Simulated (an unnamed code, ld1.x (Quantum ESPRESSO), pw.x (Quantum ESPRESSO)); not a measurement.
What a changed setting does to a pw.x run (diamond Ir)

Potential: norm-conserving Troullier–Martins (Kleinman–Bylander form), ld1.x (Quantum ESPRESSO) 7.5, PBE; core [Xe] 4f14, reference 5d7 6s2 6p0; waves: 6p (bound, empty): rc 2.96 bohr; 5d (bound): rc 2.00 bohr; 5f channel at 0.35 Ry: rc 1.85 bohr; 6s (bound): rc 2.20 bohr; local part: the s channel; core correction: none.

The reference run (k-mesh 8³, cutoffs 55/220 Ry, Fermi–Dirac 0.01 Ry, mixing_beta 0.4, conv_thr 1e-9, no spin) gives 1.33 GPa at 21.558 Å³/atom, where all-electron LAPW gives 0.45 GPa. This run, with its own iteration cap, changes ecutrho/ecutwfc to 1.2, a wrong or extreme entry chosen on purpose.

```
&control
  calculation='scf', prefix='x', pseudo_dir='./', outdir='./tmp', tstress=.true., disk_io='none'
/
&system
  ibrav=0, nat=2, ntyp=1, ecutwfc=55, ecutrho=66, nbnd=17,
  occupations='smearing', smearing='fd', degauss=0.01
/
&electrons
  conv_thr=1e-09, mixing_beta=0.4, electron_maxstep=70
/
ATOMIC_SPECIES
Ir 1.0 Ir.UPF
CELL_PARAMETERS angstrom
  0.00000000 2.78314707 2.78314707
  2.78314707 0.00000000 2.78314707
  2.78314707 2.78314707 0.00000000
ATOMIC_POSITIONS crystal
Ir 0.0000 0.0000 0.0000
Ir 0.2500 0.2500 0.2500
K_POINTS automatic
8 8 8 0 0 0
```

```bash
pw.x < Ir.scf.in > Ir.scf.out
```

**Question.** How does the run end?

**Answer.** It converges in 9 iterations; the free energy moves by -25.8 meV/atom and the pressure by +0.56 GPa. Below 4 the density is truncated and F is no longer variational, so a small shift in one case is no licence.

```
Message from routine set_cutoff:
     ecutrho < 4*ecutwfc, are you sure?
     Message from routine setup:
     using ibrav=0 with symmetry is DISCOURAGED, use correct ibrav instead
     lattice parameter (alat)  =       7.4379  a.u.
     unit-cell volume          =     290.9612 (a.u.)^3
     number of electrons       =        18.00
     number of Kohn-Sham states=           17
     kinetic-energy cutoff     =      55.0000  Ry
     charge density cutoff     =      66.0000  Ry
     scf convergence threshold =      1.0E-09
     Exchange-correlation= PBE
     number of k points=    29  Fermi-Dirac smearing, width (Ry)=  0.0100
     Message from routine gk_sort:
     unexpected exit from do-loop
     Message from routine gk_sort:
     unexpected exit from do-loop
     negative rho (up, down):  2.072E-03 0.000E+00
     iteration #  1     ecut=    55.00 Ry     beta= 0.40
     negative rho (up, down):  2.152E-03 0.000E+00
     total energy              =     -81.18013671 Ry
     estimated scf accuracy    <       0.03545286 Ry
     iteration #  2     ecut=    55.00 Ry     beta= 0.40
     negative rho (up, down):  2.267E-03 0.000E+00
     total energy              =     -81.17709531 Ry
     estimated scf accuracy    <       0.01094769 Ry
     iteration #  3     ecut=    55.00 Ry     beta= 0.40
     negative rho (up, down):  2.277E-03 0.000E+00
     total energy              =     -81.17778173 Ry
     estimated scf accuracy    <       0.00004935 Ry
     iteration #  4     ecut=    55.00 Ry     beta= 0.40
     negative rho (up, down):  2.290E-03 0.000E+00
     total energy              =     -81.17782183 Ry
     estimated scf accuracy    <       0.00000804 Ry
     iteration #  5     ecut=    55.00 Ry     beta= 0.40
     negative rho (up, down):  2.291E-03 0.000E+00
     total energy              =     -81.17782445 Ry
     estimated scf accuracy    <       0.00000119 Ry
     iteration #  6     ecut=    55.00 Ry     beta= 0.40
     negative rho (up, down):  2.290E-03 0.000E+00
     total energy              =     -81.17782470 Ry
     estimated scf accuracy    <       0.00000053 Ry
     iteration #  7     ecut=    55.00 Ry     beta= 0.40
     negative rho (up, down):  2.289E-03 0.000E+00
     total energy              =     -81.17782491 Ry
     estimated scf accuracy    <       0.00000013 Ry
     iteration #  8     ecut=    55.00 Ry     beta= 0.40
     negative rho (up, down):  2.289E-03 0.000E+00
     total energy              =     -81.17782489 Ry
     estimated scf accuracy    <       0.00000002 Ry
     iteration #  9     ecut=    55.00 Ry     beta= 0.40
     negative rho (up, down):  2.289E-03 0.000E+00
     the Fermi energy is    11.1979 ev
!    total energy              =     -81.17782489 Ry
     estimated scf accuracy    <          5.2E-10 Ry
     smearing contrib. (-TS)   =      -0.00930901 Ry
     The total energy is F=E-TS. E is the sum of the following terms:
     one-electron contribution =       4.24302542 Ry
     hartree contribution      =      12.58245773 Ry
     xc contribution           =     -15.03171587 Ry
     ewald contribution        =     -82.96228316 Ry
     convergence has been achieved in   9 iterations
          total   stress  (Ry/bohr**3)                   (kbar)     P=       18.83
     Message from routine punch:
     Nothing written, as per user request (disk_io='none')
```

The run took about 5.8 s on one core of a shared host (Neoverse-V1, 32 threads, 247 GiB, load 22).
